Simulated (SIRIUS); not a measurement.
The system is CaF2.

```
Ca F
1.0
     3.12523    0.00000    0.00000
    -1.56261    2.70653    0.00000
     0.00000    0.00000    5.13489
Ca F
1 2
Direct
  0.00000 0.00000 0.00000
  0.33333 0.66667 0.25000
  0.66667 0.33333 0.75000
```

The cell was built by a generator and needn't be a form met in nature.

| Quantity | Value |
| --- | --- |
| Program | SIRIUS 7.10.0 |
| Task | single point |
| Functional | PBE |
| Potentials or basis | PseudoDojo 0.4.1 PBE standard (scalar relativistic) |
| Cutoff | 1152 eV |
| Density cutoff | 4606 eV |
| k mesh | 10 × 10 × 5 |
| Occupations | fermi-dirac, width 0.05 eV |
| Spin | no spin polarisation |

On this cell: pressure 11.1 GPa; largest force 0.826 eV/Å; band gap on the k mesh 7.24 eV.

The same run follows on a disturbed copy (atoms moved at random, drawn with an rms of 0.05 Å):

```
Ca F
1.0
     3.12523    0.00000    0.00000
    -1.56261    2.70653    0.00000
     0.00000    0.00000    5.13489
Ca F
1 2
Direct
  0.00675 0.00042 0.99644
  0.31599 0.66977 0.24668
  0.67374 0.33754 0.75313
```

Problem. What changes?

Solution. The energy moves by -2.8 meV/atom; pressure 12.3 GPa; largest force 0.807 eV/Å; band gap on the k mesh 7.29 eV.

Forces in eV/Å, atoms in the order of the input:
```
Ca  -0.316  0.106  0.172
F    0.354 -0.061 -0.722
F   -0.038 -0.045  0.550
```

Stress tensor (GPa, compression positive):
```
20.88 -1.11  1.80
-1.11 20.95 -0.09
 1.80 -0.09 -4.86
```

Caveats: an odd mesh through Γ misses points on the zone boundary, where band edges often lie.

Run times: of two timed runs behind this (PBE single point; inputs of 3 atoms), the shorter took 96 s of wall time and the longer 6.5 min, on one thread of Arm Neoverse V2. The hosts were shared with other jobs, which can slow a run.
